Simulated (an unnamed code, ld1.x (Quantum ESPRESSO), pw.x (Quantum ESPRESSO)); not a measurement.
# Ta (Z = 73): does the TM potential hold in the solid?

ld1.x (Quantum ESPRESSO) 7.5 input, shortened:

```
&input
   title='Ta', zed=73., rel=1, dft='PBE', iswitch=3,
   config='[Xe] 4f14 5d3 6s2 6p0'
 /
 &inputp
   pseudotype=2, tm=.true., lloc=0,
   nlcc=.false.
 /
3
6P  2  1   0.00   0.00  4.00  4.00  0.0
5D  3  2   3.00   0.00  2.30  2.30  0.0
6S  1  0   2.00   0.00  2.50  2.50  0.0
 &test
   configts(1)='5d3 6s2 6p0'
 /
```

Atomic tests: cutoffs needed: 25 Ry and 35 Ry (the cutoffs (Ry, on a coarse ladder) from which the occupation-weighted sum of valence levels, in a spherical-Bessel basis at the reference potential, stays within 10 and 1 mRy of its value at 400 Ry); ghost test: no extra level below or beside the all-electron valence levels (p, d, s, f tested) (spherical-Bessel basis up to 400 Ry, 20 bohr box); largest excitation error: +142 meV (all-electron minus pseudo) for 5d2 6s0 6p0, out of 7 test configurations.

Crystal test: bcc Ta in pw.x 7.5, no spin, 14³ k-points, Fermi–Dirac smearing 0.01 Ry, cutoffs 45/180 Ry. The reference is all-electron LAPW (unnamed code) with the same functional, mesh and smearing; V0 and B0 come from Birch–Murnaghan fits to the pressures at five volumes. Errors are pseudo minus all-electron; Δ is the rms difference of the E(V) curves that follow from these fits, minima aligned, over ±6 % about the mean V0. Mesh and smearing are coarse, so the numbers serve the comparison and aren't converged zero-temperature values; the lattice is a test structure that the element need not adopt.

All-electron: a0 = 3.321 Å (V0 = 18.31 Å³/atom), B0 = 193.2 GPa.

Task: How far does the potential miss the all-electron equation of state?

Result: mean pressure error (GPa): +7.93; a0 (Å): 3.364; a0 error (%): +1.32; B0 error (%): -5.1; Δ (meV/atom): 30.1. The largest radius (4.00 bohr) exceeds half the bond length (2.71 bohr), so the spheres overlap, which is one possible source of error among others. This is a poor potential for the solid.

```
V (Å³/atom)  P all-electron (GPa)  P pseudo (GPa)
     17.282                 12.43           21.37
     17.737                  6.48           14.88
     18.192                  1.22            9.12
     18.647                 -3.44            3.99
     19.102                 -7.57           -0.58
```

Task: At the middle volume, how do free energy and pressure move when the wave cutoff is lowered (ecutrho kept at four times it)?

Result:

```tsv
cutoff (Ry)	shift of F (meV/atom)	shift of P (GPa)
20	+669.7	-23.70
27	+38.4	-2.58
36	+1.4	+0.07
```

The run at the middle volume (104 k-points, 6 iterations) took about 5.9 s on one core of a shared host (Neoverse-V1, 32 threads, 247 GiB, load 33).
